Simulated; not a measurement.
The elements of this relaxed trial crystal are hidden behind letters.

```
lattice vectors (Å)
   4.4806    0.0000    0.0000
  -2.2403    3.8803    0.0000
   0.0000    0.0000   22.1742
fractional positions
X 0.0000 0.0000 0.5001
X 0.6667 0.3333 0.9997
X 0.6667 0.3333 0.3384
X 0.6667 0.3333 0.6614
Z 0.0000 0.0000 0.1704
Z 0.0000 0.0000 0.8319
Q 0.0000 0.0000 0.2996
Q 0.0000 0.0000 0.6223
Q 0.0000 0.0000 0.9612
Q 0.6667 0.3333 0.1214
Q 0.6667 0.3333 0.4607
Q 0.6667 0.3333 0.7830
```

The calculation used an electronic-structure code, DFT PBE, scalar-relativistic, plane waves, PAW. The final run on the 12-atom cell used 420 eV, a Γ-centred 12×12×2 mesh, 0.02 eV smearing and no spin polarisation.

| Item | Value |
| --- | --- |
| Space group | P3m1 (No. 156) |
| Conventional cell | a = 4.481 Å, c = 22.174 Å |
| Volume per atom | 32.13 Å³ |
| Density | 4.60 g/cm³ |
| Energy over the elements | −0.133 eV/atom |
| Gap on the 12×12×2 mesh of the 12-atom cell | 0.42 eV |

Energies are uncorrected and count from the elements' standard states at the same level.

Q: X is a p-block element of period 3, Z is a p-block element of period 5 and Q is a p-block element of period 5. Which elements are they?

A: X = Al, Z = In, Q = Sb, so the formula is Al2InSb3. Density times volume gives a mean mass of 4.60 × 32.13/1.6605 = 89.0 u per atom, and this set has 89.0 u. Al on its first site is surrounded by 4 Sb at 2.71–2.73 Å; around In on its first site lie 4 Sb at 2.81–2.87 Å; Sb on its first site is surrounded by 3 Al at 2.73 Å and 1 In at 2.87 Å; 9 more sites not described. Other sets within the hints have nearly the same mass, so mass alone doesn't settle it; this one was computed.

Spin–orbit coupling, which can matter for Sb, is left out. Kohn–Sham gaps at this level usually fall short of measured ones. The missing spin–orbit coupling can work the other way here. Symmetry constrained the relaxation, so the result can be a saddle point. Another cell of Al2InSb3 relaxed alike, in I-4m2, lies 15 meV/atom lower, so this cell isn't the stable form at this level.

Wall times, where recorded: PBE single point (12 atoms), 3.7 s; PBE cell relaxation (2 runs, 6 to 12 atoms), 35 to 42 s each. They ran on 4 threads of Intel Xeon 6975P-C (Granite Rapids). Launch command: `dft run input.yaml --threads 4 --pin off --max-ram 8192MiB --backend cpu --events-out ev --progress --plain --runs-dir out`. This isn't a like-for-like benchmark. The hosts were shared, so the times are rough. The program was a development build.
